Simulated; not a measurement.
Start of a relaxation of BaHfRe3B:

```yaml
crystal:
  lattice:
    - [5.46709, 0.00000, 0.00000]
    - [0.00000, 4.42674, 0.00000]
    - [-2.65514, 0.00000, 4.88222]
  atoms:
    - { symbol: Ba, position: [0.50000, 0.00000, 0.50000] }
    - { symbol: Hf, position: [0.00000, 0.50000, 0.00000] }
    - { symbol: Re, position: [0.16771, 0.00000, 0.83729] }
    - { symbol: Re, position: [0.83229, 0.00000, 0.16271] }
    - { symbol: Re, position: [0.50000, 0.50000, 0.00000] }
    - { symbol: B, position: [0.00000, 0.50000, 0.50000] }
```

Method: DFT PBE, scalar-relativistic, plane waves, PAW. Cutoff 420 eV, Gaussian smearing, Γ-centred meshes. Cell and atoms relax first on a coarse mesh, the cell is then made exact in the group found at 0.06 to 0.08 Å, and last on a converged mesh; the steps can't lower the symmetry of their start. No spin polarisation.

A guess keeps its type if space group and coordination stay and the shape of the cell changes little (axis ratios within about 15 %, angles within 6°); the volume may change.

**Question.** Does this structure survive the relaxation?

**Answer.** It doesn't keep its type. The symmetry stays P2/m (No. 10). The volume per atom shrinks by 1.0 %, from 19.7 to 19.5 Å³. The shortest distance goes from 2.71 Å (Hf–Re) to 2.16 Å (Re–B). Counting neighbours within 15 % of an atom's shortest distance, the start has B 8, Ba 18, Hf 8, Re 6/8 and the end B 4, Ba 8, Hf 8, Re 2/6. In detail, at the end Ba is surrounded by 2 Ba at 3.08 Å, 2 Re at 3.11 Å, 4 B at 3.36 Å, 2 Re at 3.57 Å, 4 Re at 3.80 Å and 4 Hf at 3.88 Å; Hf is surrounded by 4 Re at 2.82 Å, 2 Re at 2.99 Å, 2 Hf at 3.08 Å, 2 B at 3.47 Å and 4 Ba at 3.88 Å; Re on a site of symmetry m has 2 B at 2.16 Å, 2 Re at 2.65 Å, 2 Hf at 2.82 Å, 3 Re at 3.02–3.08 Å, 1 Ba at 3.11 Å and 1 Ba at 3.57 Å; around B lie 4 Re at 2.16 Å, 2 B at 3.08 Å and 4 Ba at 3.36 Å; 1 more site not described.

```yaml
crystal:
  lattice:
    - [5.97650, 0.00000, 0.00000]
    - [0.00000, 3.07770, 0.00000]
    - [-2.78303, 0.00000, 6.35859]
  atoms:
    - { symbol: Ba, position: [0.50000, 0.00000, 0.50000] }
    - { symbol: Hf, position: [0.00000, 0.50000, 0.00000] }
    - { symbol: Re, position: [0.15204, 0.00000, 0.73419] }
    - { symbol: Re, position: [0.84796, 0.00000, 0.26581] }
    - { symbol: Re, position: [0.50000, 0.50000, 0.00000] }
    - { symbol: B, position: [0.00000, 0.50000, 0.50000] }
```

The zero of energy is the elements' standard structures at the same level; no fitted shifts are applied.

**Question.** At what energy does it end?

**Answer.** +0.31 eV/atom. The separate elements lie lower, so it is unstable against them.

The last run used a 6×10×6 mesh (in the run's order of axes) for its 6-atom cell and Gaussian smearing of 0.10 eV. These runs have no spin–orbit coupling, which can matter for Hf and Re. A structure relaxed within its symmetry needn't be a true minimum.

In counts of neighbours, a slash parts the counts of unlike sites.

Wall times with 6 atoms in the input, where recorded: PBE single point, 29 s; PBE cell relaxation (3 runs), 46 s to 8.5 min each. They ran on one thread of Intel Xeon 6975P-C (Granite Rapids). Launch command: `dft run input.yaml --threads 1 --pin off --max-ram 2560MiB --backend cpu --events-out ev --progress --plain --runs-dir out`. This isn't a like-for-like benchmark. The hosts were shared with other jobs. The program was a development build.
